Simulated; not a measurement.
Computed with an electronic-structure code, DFT PBE, scalar-relativistic, plane waves, PAW. Cutoff 420 eV, Γ-centred meshes of about 0.25 Å⁻¹ or finer for metals and 0.3 Å⁻¹ for insulators (2π included), Gaussian smearing. No spin polarisation.

These are static total energies at zero pressure.

Compare these two cells of Zn2S, each relaxed at this level.

A.

```xyz
3
Lattice="3.5262 0.0000 0.0000 -1.7631 3.0538 0.0000 0.0000 0.0000 4.8331" Properties=species:S:1:pos:R:3 pbc="T T T"
Zn    0.0000    2.0359    1.4778
Zn    1.7631    1.0179    3.3553
S     0.0000    0.0000    0.0000
```

B.

```xyz
6
Lattice="3.5119 0.0000 0.0000 0.0000 3.5119 0.0000 0.0000 0.0000 8.4837" Properties=species:S:1:pos:R:3 pbc="T T T"
Zn    1.7559    0.0000    5.5555
Zn    0.0000    1.7559    2.9282
Zn    0.0000    1.7559    8.1194
Zn    1.7559    0.0000    0.3644
S     0.0000    1.7559    5.6549
S     1.7559    0.0000    2.8289
```

Question: Which would you expect to be lower, and how large is the difference?

Answer: B is lower, by 25 meV/atom. A has the anti-cadmium iodide type, space group P-3m1 (No. 164), 17.3 Å³/atom and no gap on its mesh; B has space group P4/nmm (No. 129), 17.4 Å³/atom and no gap. Counting S atoms around Zn (those within 1.25 times the shortest such distance or 1.15 times the sum of covalent radii; a plus sign parts nearer from farther groups; a slash parts the counts of unlike sites), A has Zn 3 and B has Zn 1/4+1. Both come from trial cells of a structure search, whose lowest cell (C2, 19.8 Å³/atom) lies 156 meV/atom below the lower of the two.

For metals, differences of a few meV/atom aren't resolved. Cells relaxed within their symmetry can be saddle points. Some structure types and database cells were kept out of the candidates from the start, so a known form may be missing.

B's preference over A is clear but modest, and it probably reflects how the excess zinc is accommodated. In A all Zn atoms are equivalent, with sulfur on one side and zinc on the other, so each is formally Zn(I) with an electron left in the 4s-derived states. B instead separates the roles: one kind of Zn sits in a rock-salt-like ZnS double layer, while the other forms a buckled zinc sheet in which each atom has a single sulfur neighbour, in the adjoining sulfide layer. This resembles disproportionation into Zn(II) sulfide and metallic zinc within one cell, in keeping with zinc's strong preference for the closed-shell divalent state. The absence of a gap fits both pictures.

Neither cell is a good candidate for the ground state, as the C2 cell lies far lower. Its larger volume suggests a more open, perhaps tetrahedral, sulfide network like that of ordinary ZnS. Whether any Zn2S arrangement would survive against separation into ZnS and zinc metal isn't shown.

Cost: 3 of the runs behind this (PBE cell relaxation; inputs of 3 to 9 atoms) needed 93 s to 2.6 min of wall time each, on 1 to 4 threads of Arm Neoverse V2. Launch command of the longest: `dft run input.yaml --threads 4 --pin off --max-ram 10240MiB --backend cpu --events-out ev --progress --plain --runs-dir out`. The hosts were shared, so the times are rough. The program was a development build.
